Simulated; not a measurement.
# Fe, diamond: geometry optimisation

The calculation used an electronic-structure code, DFT, PBEsol, plane waves (420 eV) with PAW, scalar-relativistic. The PAW files were generated under PBE, with cores re-solved for the functional.

k-point mesh 11×11×11, Fermi-Dirac smearing 0.05 eV, starting moments 2.50, -2.50 μB. Cell and atoms relax.

Starting structure:

```yaml
crystal:
  lattice:
    - [0.0, 2.514509054, 2.514509054]
    - [2.514509054, 0.0, 2.514509054]
    - [2.514509054, 2.514509054, 0.0]
  atoms:
    - { symbol: Fe, position: [0.125, 0.125, 0.125], spin: 2.5 }
    - { symbol: Fe, position: [0.875, 0.875, 0.875], spin: -2.5 }
hamiltonian:
  xc: pbesol
  pseudopotentials:
    kind: paw
    paw:
      Fe: "pseudopotentials/Fe.paw"
basis:
  ecutwfc: 420
  fft_grid_basis: typed
kpoints:
  mp_grid: { grid: [11, 11, 11], shift: [0, 0, 0] }
magnetization:
  spin_polarized: true
scf:
  occupations: { method: fermi_dirac, width: 0.05 }
relax:
  max_steps: 60
  f_tol: 0.01
  cell: {}
```

Q: What cell does the relaxation end in?

A: Fd-3m with a = 4.805 Å; 13.87 Å³ per atom against 15.90 at the start (-12.8 %).

Q: How much energy does the relaxation gain?

A: 126.7 meV per atom.

Path of the relaxation (the plane waves are chosen anew near the end, which can shift the energy a little):

```json
{"step": "0", "E − E(final) (meV/atom)": "126.67", "V (Å³/atom)": "15.899", "P (GPa)": "-17.62", "max force (eV/Å)": "0.000"}
{"step": "1", "E − E(final) (meV/atom)": "19.32", "V (Å³/atom)": "14.612", "P (GPa)": "-8.15", "max force (eV/Å)": "0.000"}
{"step": "2", "E − E(final) (meV/atom)": "0.53", "V (Å³/atom)": "13.661", "P (GPa)": "2.67", "max force (eV/Å)": "0.000"}
{"step": "3", "E − E(final) (meV/atom)": "-1.02", "V (Å³/atom)": "13.866", "P (GPa)": "-0.02", "max force (eV/Å)": "0.000"}
{"step": "4", "E − E(final) (meV/atom)": "0.00", "V (Å³/atom)": "13.866", "P (GPa)": "0.00", "max force (eV/Å)": "0.000"}
```

Q: Which magnetic state does it end in?

A: non-magnetic.

Cost: the PBEsol relaxation behind this (2 atoms in its input) took 26 s of wall time on 2 threads of Arm Neoverse V2. The host was shared, and the program was a development build.
